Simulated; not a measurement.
Below is a relaxed structure of KAs. The cell was found from a structure generator's guess, not taken from experiment.

Method: DFT PBE, scalar-relativistic, plane waves, PAW. Cutoff 420 eV, Γ-centred mesh, Gaussian smearing, no spin polarisation.

```
CELL_PARAMETERS angstrom
3.89703 0.00000 0.00000
0.00000 3.89703 0.00000
0.00000 0.00000 3.89703
ATOMIC_POSITIONS crystal
K 0.50000 0.50000 0.50000
As 0.00000 0.00000 0.00000
```

Energies over the elements count from the elements' standard structures at the same level, with no fitted energy shifts.

Question: Find its symmetry and describe it.

Answer: Pm-3m (No. 221), the caesium chloride type. Conventional cell: a = 3.897 Å. Around K lie 8 As at 3.37 Å and 6 K at 3.90 Å; As has 8 K at 3.37 Å and 6 As at 3.90 Å.

Question: How far does it lie from the elements in energy?

Answer: +0.11 eV/atom. It can't be a ground state, since the elements alone are lower.

Question: Is it a metal?

Answer: Yes, bands cross the Fermi level on the 14×14×14 mesh.

The last run used a 14×14×14 mesh for its 2-atom cell and Gaussian smearing of 0.10 eV. The reference form of As is held partly by dispersion forces, which this level lacks. A structure relaxed within its symmetry needn't be a true minimum.

Wall-clock times with 2 atoms in the input, where recorded: PBE single point, 2 s; PBE cell relaxation (2 runs), 4.8 to 20 s each. They ran on one thread of Intel Xeon Platinum 8488C (Sapphire Rapids). The times give a sense of scale, and aren't a controlled comparison. The hosts were shared, and the program was a development build.
